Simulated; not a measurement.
The calculation used DFT PBE, scalar-relativistic, plane waves, PAW. Settings: cutoff 420 eV, Γ-centred meshes spaced at most about 0.3 Å⁻¹, and about 0.25 Å⁻¹ or finer for metals (2π included), Gaussian smearing. No spin polarisation.

All energies are static (0 K, no zero-point motion).

Two relaxed structures of Hf3GeW:

A.

```yaml
crystal:
  lattice:
    - [4.86370, 0.00000, 0.00000]
    - [0.00000, 4.86370, 0.00000]
    - [0.00000, 0.00000, 4.86370]
  atoms:
    - { symbol: Hf, position: [0.50000, 0.50000, 0.00000] }
    - { symbol: Hf, position: [0.00000, 0.50000, 0.50000] }
    - { symbol: Hf, position: [0.50000, 0.00000, 0.50000] }
    - { symbol: Ge, position: [0.50000, 0.50000, 0.50000] }
    - { symbol: W, position: [0.00000, 0.00000, 0.00000] }
```

B.

```yaml
crystal:
  lattice:
    - [4.40361, 0.00000, 0.00000]
    - [-2.20180, 3.81364, 0.00000]
    - [0.00000, 0.00000, 6.61426]
  atoms:
    - { symbol: Hf, position: [0.66667, 0.33333, 0.26497] }
    - { symbol: Hf, position: [0.66667, 0.33333, 0.73503] }
    - { symbol: Hf, position: [0.00000, 0.00000, 0.00000] }
    - { symbol: Ge, position: [0.00000, 0.00000, 0.50000] }
    - { symbol: W, position: [0.33333, 0.66667, 0.00000] }
```

Problem. Which would you expect to be lower, and how large is the difference?

Solution. B is lower, by 0.52 eV/atom. A has the antiperovskite type, space group Pm-3m (No. 221), 23.0 Å³/atom and no gap on its mesh; B has space group P-6m2 (No. 187), 22.2 Å³/atom and no gap. Counting Hf or W atoms around Ge (for each partner element, those within 1.25 times its shortest distance or 1.15 times the sum of covalent radii, where it is the nearest in units of that sum or under 1.3), A has Ge 6 and B has Ge 8. The denser one is the lower, and pressure would at first widen the difference. Even the lower one lies +0.36 eV/atom against the reference forms of the elements (uncorrected), so neither is stable at this level. Both come from invented guesses.

These runs have no spin–orbit coupling, which can matter for Hf and W. Cells relaxed within their symmetry can be saddle points.
